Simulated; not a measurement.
Ni started on a Si site in zincblende SiC, 64 atoms, charge 0

Theory: DFT, PBEsol, PAW, plane waves.

Command:

```sh
dft run in.yaml --threads 7 --pin off --max-ram 26600MiB --runs-dir r --events-out ev --progress --plain
```

The input less its lattice and atoms (starting moments on atoms near the defect: 2 μB in all):

```yaml
crystal:
  symmetry: { detect: false }
kpoints:
  mp_grid: { grid: [1, 1, 1], shift: [0.25, 0.25, 0.25] }
hamiltonian:
  xc: pbesol
magnetization:
  spin_polarized: true
scf:
  occupations: { method: fermi_dirac, width: 0.01 }
relax:
  f_tol: 0.03
  max_steps: 80
  escape_saddle: false
  adjacent_minimum: "off"
output:
  forces: true
  eigenvalues: true
  populations: true
```

Start:

```xyz
64
Lattice="8.7137 0.0000 0.0000 0.0000 8.7137 0.0000 0.0000 0.0000 8.7137" Properties=species:S:1:pos:R:3 pbc="T T T"
Si    0.0062    0.0429    0.0101
Si    0.0155    8.7065    4.3452
Si    0.0091    4.3445    0.0090
Si    0.0093    4.3588    4.3393
Si    4.3767    0.0235    8.7076
Si    4.3821    0.0151    4.3429
Si    4.3412    4.3609    8.6737
Si    2.1901    2.2114    8.6774
Si    2.1779    2.2159    4.3525
Si    2.2173    6.5363    0.0188
Si    2.1788    6.5122    4.3451
Si    6.5685    2.1649    8.6685
Si    6.5333    2.1885    4.3647
Si    6.5366    6.5285    8.6600
Si    6.5193    6.5451    4.3570
Si    2.2053    0.0249    2.1631
Si    2.1639    8.6865    6.5351
Si    2.2101    4.3700    2.1967
Si    2.2018    4.3514    6.5251
Si    6.5576    0.0203    2.1675
Si    6.5119    8.6904    6.5409
Si    6.5314    4.3801    2.1576
Si    6.5709    4.3307    6.5314
Si    0.0108    2.1734    2.1737
Si    0.0037    2.1944    6.5269
Si    0.0018    6.5038    2.1422
Si    0.0075    6.5593    6.5465
Si    4.3184    2.1617    2.1817
Si    4.3703    2.1956    6.5424
Si    4.3864    6.5263    2.1394
Si    4.3610    6.5259    6.5523
Ni    4.3836    4.3517    4.3359
C     1.0572    1.1347    1.0930
C     1.0832    1.0652    5.4538
C     1.0660    5.4463    1.1255
C     1.0770    5.4356    5.4245
C     5.4496    1.0850    1.0752
C     5.4648    1.0687    5.4138
C     5.4169    5.4592    1.0974
C     5.4385    5.4326    5.4657
C     3.2837    3.2756    1.1105
C     3.2770    3.2841    5.4827
C     3.3007    7.6058    1.0681
C     3.2796    7.6167    5.4358
C     7.6172    3.2464    1.0906
C     7.6434    3.2737    5.4266
C     7.6629    7.6351    1.1197
C     7.5906    7.6378    5.4407
C     3.2736    1.0671    3.2902
C     3.2723    1.1072    7.6236
C     3.3247    5.4370    3.2581
C     3.2968    5.4588    7.5577
C     7.6077    1.0770    3.2759
C     7.6158    1.0915    7.6123
C     7.6183    5.4836    3.2679
C     7.6315    5.4511    7.6183
C     1.0761    3.2474    3.2936
C     1.0806    3.2540    7.6174
C     1.0756    7.6295    3.2681
C     1.1109    7.6334    7.6106
C     5.4590    3.2366    3.2407
C     5.4594    3.2514    7.6548
C     5.4415    7.5977    3.2776
C     5.4682    7.6066    7.6645
```

Steps:

| step | energy less the first (eV) | largest force component (eV/Å) |
| --- | --- | --- |
| start | 0.000 | 1.826 |
| 1 | -0.807 | 1.020 |
| 2 | -1.098 | 0.147 |
| 3 | -1.103 | 0.030 |

A structure on the way, about -0.81 eV from the start:

```xyz
64
Lattice="8.7137 0.0000 0.0000 0.0000 8.7137 0.0000 0.0000 0.0000 8.7137" Properties=species:S:1:pos:R:3 pbc="T T T"
Si    0.0007    0.0193    0.0034
Si    0.0084    8.7082    4.3522
Si    0.0111    4.3632    8.7122
Si    0.0099    4.3519    4.3536
Si    4.3795    0.0006    8.7124
Si    4.3671    0.0117    4.3480
Si    4.3698    4.3542    8.7001
Si    2.1781    2.1810    8.6887
Si    2.1795    2.1885    4.3455
Si    2.1945    6.5523    0.0094
Si    2.2017    6.5223    4.3714
Si    6.5475    2.1747    8.6997
Si    6.5271    2.1845    4.3701
Si    6.5342    6.5464    8.6669
Si    6.5313    6.5396    4.3387
Si    2.1907    0.0058    2.1867
Si    2.1637    8.7043    6.5311
Si    2.2002    4.3542    2.1750
Si    2.2067    4.3604    6.5268
Si    6.5585    0.0076    2.1730
Si    6.5380    8.7021    6.5214
Si    6.5319    4.3796    2.1639
Si    6.5424    4.3534    6.5237
Si    0.0184    2.1804    2.1656
Si    0.0033    2.1854    6.5300
Si    0.0049    6.5205    2.1551
Si    0.0051    6.5385    6.5350
Si    4.3419    2.1765    2.1585
Si    4.3614    2.1825    6.5466
Si    4.3922    6.5377    2.1539
Si    4.3473    6.5149    6.5443
Ni    4.3641    4.3583    4.3454
C     1.0736    1.0985    1.0946
C     1.0809    1.0774    5.4478
C     1.0819    5.4544    1.1075
C     1.0926    5.4361    5.4325
C     5.4529    1.0707    1.0826
C     5.4491    1.0779    5.4332
C     5.4445    5.4685    1.0889
C     5.4499    5.4604    5.4553
C     3.2712    3.2660    1.0810
C     3.2580    3.2484    5.4796
C     3.2796    7.6167    1.0833
C     3.2810    7.6325    5.4572
C     7.6310    3.2673    1.0861
C     7.6295    3.2724    5.4453
C     7.6497    7.6284    1.1004
C     7.6134    7.6210    5.4372
C     3.2842    1.0847    3.2612
C     3.2737    1.0856    7.6352
C     3.2951    5.4465    3.2322
C     3.2867    5.4473    7.6135
C     7.6223    1.0928    3.2638
C     7.6144    1.1000    7.6282
C     7.6350    5.4583    3.2623
C     7.6238    5.4514    7.6205
C     1.0893    3.2558    3.2830
C     1.0911    3.2623    7.6196
C     1.0894    7.6169    3.2825
C     1.0957    7.6320    7.6049
C     5.4561    3.2457    3.2356
C     5.4605    3.2555    7.6382
C     5.4483    7.6222    3.2739
C     5.4627    7.6196    7.6235
```

End:

```
Si Ni C
1.0
     8.71371    0.00000    0.00000
     0.00000    8.71371    0.00000
     0.00000    0.00000    8.71371
Si Ni C
31 1 32
Direct
  0.00059 0.99990 0.99936
  0.00040 0.99960 0.50094
  0.00045 0.50109 0.99913
  0.00072 0.49991 0.49923
  0.50150 0.99972 0.99922
  0.50071 0.99990 0.49919
  0.50072 0.49980 0.99922
  0.25024 0.24937 0.99894
  0.25089 0.24951 0.49931
  0.25060 0.74987 0.99969
  0.25274 0.74875 0.50123
  0.75042 0.24991 0.99978
  0.74878 0.25126 0.50221
  0.75111 0.75038 0.99823
  0.74956 0.74967 0.49956
  0.25076 0.99971 0.24929
  0.25047 0.99996 0.74933
  0.25090 0.49877 0.24866
  0.25194 0.50067 0.74943
  0.75035 0.00029 0.24935
  0.75084 0.99925 0.74945
  0.74973 0.50286 0.24942
  0.74947 0.50022 0.74946
  0.00076 0.25047 0.24988
  0.00042 0.24977 0.74905
  0.00061 0.74950 0.24930
  0.00046 0.74978 0.74920
  0.49842 0.24922 0.24833
  0.50154 0.24938 0.75066
  0.50275 0.75089 0.24838
  0.50089 0.74972 0.74966
  0.49919 0.50009 0.50123
  0.12540 0.12508 0.12492
  0.12517 0.12461 0.62458
  0.12553 0.62508 0.12449
  0.12632 0.62477 0.62464
  0.62579 0.12498 0.12451
  0.62566 0.12454 0.62528
  0.62626 0.62600 0.12311
  0.62904 0.62917 0.62847
  0.37522 0.37464 0.12328
  0.37311 0.36883 0.62889
  0.37573 0.87590 0.12395
  0.37631 0.87544 0.62505
  0.87597 0.37512 0.12479
  0.87565 0.37571 0.62498
  0.87589 0.87525 0.12459
  0.87603 0.87509 0.62444
  0.37543 0.12448 0.37448
  0.37558 0.12402 0.87546
  0.37546 0.62753 0.36777
  0.37596 0.62549 0.87523
  0.87543 0.12567 0.37453
  0.87571 0.12509 0.87467
  0.87589 0.62555 0.37491
  0.87625 0.62509 0.87455
  0.12613 0.37515 0.37483
  0.12529 0.37472 0.87464
  0.12609 0.87457 0.37433
  0.12572 0.87496 0.87454
  0.62590 0.37289 0.36945
  0.62615 0.37491 0.87539
  0.62626 0.87590 0.37441
  0.62601 0.87564 0.87486
```

The calculation finished and met its thresholds.

Time: 71 s of wall time on 7 threads of a Neoverse-V2 processor, on a host shared with other runs; peak host memory 1.9 GiB.

(1) How much energy did the relaxation gain, and which atom moved most?

The moment started at 2 μB and ended at 2.0 μB; no other spin state is shown. The one k point has no symmetry partners, which can distort the end along one axis.

Answers

(1) 1.10 eV in 3 steps, from a start with small random displacements; atom 51 (C) moved 0.08 Å, the median atom 0.03 Å (drift of the whole cell removed).
